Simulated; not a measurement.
Theory: DFT PBE, scalar-relativistic, plane waves, PAW. All cells share a 420 eV cutoff and Γ-centred k meshes spaced at most about 0.3 Å⁻¹ (about 0.25 or finer for metals, 2π included). No spin polarisation in the final relaxations.

These are static total energies at zero pressure.

Compare these two cells of Ge5Mo, each relaxed at this level.

A.

```
Ge Mo
1.0
     3.35995    0.00000    0.00000
     0.00000    3.35995    0.00000
     0.00000    0.00000    9.30561
Ge Mo
5 1
Cartesian
  1.6800 1.6800 2.8538
  1.6800 1.6800 6.4518
  0.0000 0.0000 1.3389
  0.0000 0.0000 7.9667
  0.0000 0.0000 4.6528
  1.6800 1.6800 0.0000
```

B.

```
Ge Mo
1.0
     5.00729    0.00000    0.00000
    -2.50365    4.33644    0.00000
     0.00000    0.00000    4.75328
Ge Mo
5 1
Direct
  0.00000 0.68586 0.00000
  0.68586 0.00000 0.00000
  0.31414 0.31414 0.00000
  0.66667 0.33333 0.50000
  0.33333 0.66667 0.50000
  0.00000 0.00000 0.50000
```

Question: Which form is favoured at zero pressure, and by what margin per atom?

Answer: A is lower, by 58 meV/atom. A has space group P4/mmm (No. 123), 17.5 Å³/atom and no gap on its mesh; B has Ge and Mo ordered on hcp sites, space group P-62m (No. 189), 17.2 Å³/atom and no gap. Counting Ge atoms around Mo (those within 1.25 times the shortest such distance or 1.15 times the sum of covalent radii, 1.27 where that leaves under three), A has Mo 10 and B has Mo 12. Even the lower one lies +0.19 eV/atom against the reference forms of the elements (uncorrected), so neither is stable at this level. In A, around Ge on a site of symmetry 4mm lie 8 Ge at 2.82–2.98 Å, 1 Mo at 2.85 Å, 4 Ge at 3.36 Å and 1 Ge at 3.60 Å; Ge on a second site of symmetry 4mm is surrounded by 5 Ge at 2.68–2.82 Å, 4 Mo at 2.73 Å and 5 Ge at 3.31–3.36 Å; Mo is surrounded by 10 Ge at 2.73–2.85 Å and 4 Mo at 3.36 Å; 1 more site not described. In B, Ge on a site of symmetry m2m has 2 Ge at 2.72 Å, 2 Mo at 2.85 Å and 8 Ge at 2.93–2.98 Å; around Ge on a site of symmetry -6 lie 3 Mo at 2.89 Å and 9 Ge at 2.89–2.93 Å; Mo has 12 Ge at 2.85–2.89 Å. Both come from invented guesses.

Cells relaxed within their symmetry can be saddle points.

Cost: of two of the runs behind this (PBE cell relaxation; inputs of 6 atoms), the shorter needed 7.1 min of wall time and the longer 11 min, on one thread of Intel Xeon at 2.5 GHz (Skylake/Cascade Lake). Launch command: `dft run input.yaml --threads 1 --pin off --max-ram 2560MiB --backend cpu --events-out ev --progress --plain --runs-dir out`. The hosts were shared, and the program was a development build.
